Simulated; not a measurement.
All numbers below come from an electronic-structure code, DFT PBE, scalar-relativistic, plane waves, PAW. All cells share a 420 eV cutoff and Γ-centred k meshes spaced about 0.3 Å⁻¹ or finer (0.25 for metals, 2π included). No spin polarisation.

Temperature and zero-point effects are left out.

Two forms of In₂Ga₃As₃ were relaxed alike.

A.

```
CELL_PARAMETERS angstrom
3.99614 0.00000 0.00000
-1.99807 3.46076 0.00000
0.00000 0.00000 15.03271
ATOMIC_POSITIONS crystal
In 0.33333 0.66667 0.87527
In 0.00000 0.00000 0.72102
Ga 0.33333 0.66667 0.25745
Ga 0.00000 0.00000 0.02332
Ga 0.66667 0.33333 0.47991
As 0.33333 0.66667 0.09060
As 0.66667 0.33333 0.31393
As 0.00000 0.00000 0.53749
```

B.

```
CELL_PARAMETERS angstrom
4.09160 0.00000 0.00000
0.00000 4.09160 0.00000
0.00000 0.00000 12.85163
ATOMIC_POSITIONS crystal
In 0.50000 0.00000 0.35286
In 0.00000 0.50000 0.64714
Ga 0.50000 0.00000 0.88868
Ga 0.00000 0.00000 0.50000
Ga 0.00000 0.50000 0.11132
As 0.50000 0.50000 0.77825
As 0.50000 0.50000 0.22175
As 0.00000 0.00000 0.00000
```

Problem. Which form is favoured at zero pressure, and by what margin per atom?

Solution. B is lower, by 10 meV/atom. A has space group P3m1 (No. 156), 26.0 Å³/atom and no gap on its mesh; B has space group P-4m2 (No. 115), 26.9 Å³/atom and no gap. Counting As atoms around Ga and In (those within 1.25 times the shortest such distance or 1.15 times the sum of covalent radii; the shortest distance is added where it exceeds 1.18 times the sum of covalent radii; a slash parts the counts of unlike sites), A has In 1/1 from 3.2 Å, Ga 3/4 and B has In 2, Ga 4/8 from 4.6 Å. The lower one is the more open, so pressure narrows the difference. In A, In on its first site is surrounded by 3 Ga at 3.21 Å, 1 As at 3.24 Å, 3 In at 3.27 Å and 6 In at 4.00 Å; Ga on its first site is surrounded by 4 As at 2.46–2.51 Å; around As on its first site lie 4 Ga at 2.51–2.52 Å and 1 In at 3.24 Å; 5 more sites not described. In B, In is surrounded by 2 As at 2.65 Å and 2 Ga at 2.79 Å; around Ga on a site of symmetry 2mm lie 4 As at 2.49–2.50 Å; As on a site of symmetry 2mm has 2 Ga at 2.49 Å and 2 In at 2.65 Å; 2 more sites not described. Both come from trial cells of a structure search, whose lowest cell (R3m, 26.1 Å³/atom) lies 53 meV/atom below the lower of the two.

For metals, differences of a few meV/atom aren't resolved. With atoms moved at random, A (by 63 meV/atom) fell into a lower structure. B had no clear such test and can be a saddle point. Some types were kept out of the candidates beforehand, so the set may lack a known form.

Run times: 3 of the runs behind this (PBE cell relaxation; inputs of 8 atoms) needed 2.1 to 9.8 min of wall time each, on one thread of Intel Xeon 6975P-C (Granite Rapids). Launch command: `dft run input.yaml --threads 1 --pin off --max-ram 2560MiB --backend cpu --events-out ev --progress --plain --runs-dir out`. The hosts were shared, so the times are rough. The program was a development build.
